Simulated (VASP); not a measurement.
Set up this calculation in VASP 6.6.1, as the native input.

```yaml
Task: relaxation of cell and atoms
Functional: PBE
Potentials_or_basis: VASP PAW PBE potentials, release 64 (Ge_d, Se)
Cutoff: 520 eV
k_mesh: 4 × 4 × 4
Occupations: gaussian, width 0.15 eV
Spin: no spin polarisation
Further_INCAR_settings: PREC = Normal; ALGO = Fast; EDIFF = 0.0001; IBRION = 2; EDIFFG = -0.08; NSW = 24; ISIF = 3
```

The structure of GeSe2 lies in POSCAR:

```
GeSe2
1.0
   -2.8650000000      2.8650000000      4.8500000000
    2.8650000000     -2.8650000000      4.8500000000
    2.8650000000      2.8650000000     -4.8500000000
Ge Se
2 4
Direct
    0.7500000000      0.2500000000      0.5000000000
    0.0000000000      0.0000000000      0.0000000000
    0.3750000000      0.8850000000      0.0100000000
    0.8750000000      0.3650000000      0.9900000000
    0.1150000000      0.1250000000      0.4900000000
    0.6350000000      0.6250000000      0.5100000000
```

The cell was built by a generator and needn't be a form met in nature.

These files were run (other wordings do the same):

INCAR

```
  PREC = Normal
  ENCUT = 520
  EDIFF = 1E-4
  ISMEAR = 0
  SIGMA = 0.15
  LREAL = False
  LASPH = True
  NELM = 60
  ALGO = Fast
  ISIF = 3
  LWAVE = False
  LCHARG = False
  GGA = PE
  IBRION = 2
  NSW = 24
  EDIFFG = -0.08
```

KPOINTS

```
regular mesh
0
Gamma
  4 4 4
```

Potentials or basis: VASP PAW PBE potentials, release 64 (Ge_d, Se).

Command:

```bash
$ cat potpaw_PBE.64/Ge_d/POTCAR potpaw_PBE.64/Se/POTCAR > POTCAR
$ mpirun -np 1 vasp_std > vasp.out
```

Results of the run:

* Relaxed volume: 28.60 Å³/atom
* Relaxed cell: a = 6.465 Å, b = 6.465 Å, c = 6.465 Å, α = 125.79°, β = 125.79°, γ = 80.23°
* Space group after relaxing (to 0.05 Å): I-42d (No. 122)
* Energy gained by relaxing: 46.1 meV/atom
* Ionic steps: 9
* Pressure after relaxing: -0.1 GPa
* Largest force after relaxing: 0.026 eV/Å
* Band gap on the k mesh: 1.50 eV, indirect (least direct gap 1.60 eV)

Wall time 110 s on 1 thread of Intel(R) Xeon(R) 6975P-C (Granite Rapids), on a shared host, peak memory 0.24 GiB.
